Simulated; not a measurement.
A crystal relaxed with r2SCAN in a plane-wave code has space group P-4m2 (No. 115) and a = 4.124 Å, c = 11.607 Å.

| atom | site | x | y | z |
| --- | --- | --- | --- | --- |
| P | 2g | 0.5000 | 0.0000 | 0.1100 |
| Al | 1b | 0.5000 | 0.5000 | 0.0000 |
| Al | 2e | 0.0000 | 0.0000 | 0.7789 |
| Xx | 2g | 0.5000 | 0.0000 | 0.6392 |
| Al | 1c | 0.5000 | 0.5000 | 0.5000 |

The r2SCAN gap is direct at Γ: 1.25 eV. The HSE06 gap is direct at Γ: 1.56 eV. With PBE the gap is 0.98 eV and direct, at Γ. Meshes: r2SCAN 6×6×2, HSE06 4×4×2, PBE 6×6×2. r2SCAN's ε∞ is 8.9 along x and y, 9.0 along z.

**Question.** Which element is Xx?
A. Bi
B. Sb
C. N
D. Ta

**Answer.** B. Xx is Sb: Al2SbP, ordered on the zincblende lattice (P-4m2) with 8 atoms a cell. P is surrounded by 4 Al at 2.43 Å; Al is surrounded by 4 P at 2.43 Å; Al is surrounded by 2 P at 2.43 Å and 2 Sb at 2.62 Å; Sb is surrounded by 4 Al at 2.62 Å; Al is surrounded by 4 Sb at 2.62 Å.

No spin polarisation and no zero-point or thermal motion; the cell was built from a prototype and may be hypothetical.

Spin-orbit coupling is left out, which matters wherever the heavy atoms make up the band edges.

The meshes of the hybrids are coarse, so their gaps aren't converged to the digits shown.

Timing: 7 timed runs behind this (inputs of 8 atoms) needed 5.6 s to 1.8 min of wall time each (median 23 s), on 4 threads of Intel Xeon Platinum 8488C (Sapphire Rapids). For example: r2SCAN single point, 5.6 s; PBE band structure, 6.3 s; r2SCAN relaxation, 23 s; HSE06 single point, 61 s. Each time covers all that its run computed. The hosts were shared with other jobs. The program was a development build.
